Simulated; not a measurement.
## Two states of PdF2

```yaml
crystal:
  lattice:
    - [5.09615, 0.00000, 0.00000]
    - [0.00000, 5.09615, 0.00000]
    - [0.00000, 0.00000, 3.34996]
  atoms:
    - { symbol: Pd, position: [0.00000, 0.00000, 0.00000] }
    - { symbol: Pd, position: [0.50000, 0.50000, 0.50000] }
    - { symbol: F, position: [0.30400, 0.30400, 0.00000] }
    - { symbol: F, position: [0.69600, 0.69600, 0.00000] }
    - { symbol: F, position: [0.80400, 0.19600, 0.50000] }
    - { symbol: F, position: [0.19600, 0.80400, 0.50000] }
```

Level: PBE, with U_eff = 1.89 eV on Pd d (all-electron-ortho-atomic projectors); 420 eV; 5×5×7 Γ-centred mesh; fermi-dirac occupations (width 0.0141 eV); the program, fixed geometry.

State A: Pd1 down, Pd2 up (collinear spin). State B: Pd1 up, Pd2 up (collinear spin).

Question: Which state is lower, and how do they differ?

Answer: State A is lower by 48.5 meV an atom at zero smearing.

| state | free energy (meV/atom) | largest moment in a small sphere (μB) | net moment (μB/cell) | gap on mesh (eV) | pressure (GPa) | largest force (eV/Å) |
| --- | --- | --- | --- | --- | --- | --- |
| A | 0.0 | 1.30 | 0.00 | 1.28 | 1.3 | 0.12 |
| B | 48.5 | 1.42 | 4.00 | 0.16 | 2.6 | 0.00 |

Origin: a known structure type with other elements, at an estimated volume, so it need not be a known compound. Caveats: an odd or shifted mesh can miss the band edges, so this level's true gap may be smaller.

Time and hardware: of two timed runs behind this (inputs of 6 atoms), the shorter took 34 s of wall time and the longer 78 s, on one thread (processor not recorded). The program was a development build.
